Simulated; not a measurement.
TiO under strain: Quadrupolar parameters

The cell is a structure deposited in the COD, relaxed with PBE at fixed cell and then changed (z compressed by 3 %, ions relaxed).

```
Ti O
1.0
     4.67000   -2.07100    0.00000
     4.67000    2.07100    0.00000
    -1.76356    0.00000    5.41560
Ti O
5 5
Direct
  0.00000 0.00000 0.50000
  0.33867 0.33867 0.17426
  0.66133 0.66133 0.82574
  0.34835 0.34835 0.67392
  0.65165 0.65165 0.32608
  0.16892 0.16892 0.33836
  0.83108 0.83108 0.66164
  0.17101 0.17101 0.83272
  0.82899 0.82899 0.16728
  0.50000 0.50000 0.00000
```

Sites (sets of like atoms) are named by element and the number of their first atom in this list.

Method: Kohn–Sham DFT, PBE, plane waves and PAW, scalar-relativistic, collinear spin, 420 eV cutoff, Γ-centred 10×10×7 k-points, Fermi–Dirac smearing 0.05 eV. Start moments as typed (μB): 2 on each Ti, none on the rest.

C_Q = eQV_zz/h, which is 24.18 MHz for Q = 1 b and V_zz = 10²¹ V/m²; η = (V_xx − V_yy)/V_zz.

⁴⁹Ti: I = 7/2, Q = 247.0 mb; ¹⁷O: I = 5/2, Q = -25.58 mb. Quadrupole moments are those of Pyykkö's year-2017 table.

Problem. Which values are expected at the nuclei?

Solution. 

```json
{"site": "Ti1", "atoms (order as listed)": "1", "first shell": "4 O at 2.06–2.07 Å", "V_xx, V_yy, V_zz (10²¹ V/m²)": "2.07, 4.03, -6.10", "η": "0.32", "C_Q (MHz)": "-36.4"}
{"site": "Ti2", "atoms (order as listed)": "2, 3", "first shell": "5 O at 2.04–2.09 Å", "V_xx, V_yy, V_zz (10²¹ V/m²)": "1.28, 1.88, -3.17", "η": "0.19", "C_Q (MHz)": "-18.9"}
{"site": "Ti4", "atoms (order as listed)": "4, 5", "first shell": "5 O at 1.96–2.12 Å", "V_xx, V_yy, V_zz (10²¹ V/m²)": "-0.20, -2.70, 2.90", "η": "0.86", "C_Q (MHz)": "17.3"}
{"site": "O6", "atoms (order as listed)": "6, 7", "first shell": "5 Ti at 2.06–2.12 Å", "V_xx, V_yy, V_zz (10²¹ V/m²)": "-0.20, -1.37, 1.57", "η": "0.74", "C_Q (MHz)": "-0.972"}
{"site": "O8", "atoms (order as listed)": "8, 9", "first shell": "5 Ti at 2.07–2.12 Å", "V_xx, V_yy, V_zz (10²¹ V/m²)": "-0.056, -0.30, 0.36", "η": "0.69", "C_Q (MHz)": "-0.220"}
{"site": "O10", "atoms (order as listed)": "10", "first shell": "4 Ti at 1.96–2.04 Å", "V_xx, V_yy, V_zz (10²¹ V/m²)": "0.40, 2.40, -2.80", "η": "0.72", "C_Q (MHz)": "1.73"}
```

With no gap above 0.1 eV, as in a metal, the gradients converge slowly in k; expect changes of a tenth or more on a denser mesh. Semilocal functionals can leave a metal where correlation in the d or f shell opens a gap in the real compound, and that would change the values at and beside Ti. At this changed cell the PBE pressure is 7 GPa. The start moments die out, and the run ends without spin.

The run behind this (10 atoms in its input) took 98 s (wall time) on 4 threads of Intel Xeon 6975P-C (Granite Rapids), with a peak memory of 2.2 GiB. Command: `dft run input.yaml --threads 4 --pin off --max-ram 8192MiB --backend cpu --events-out ev --progress --plain --runs-dir out`. The host was shared with other jobs. The program was a development build.
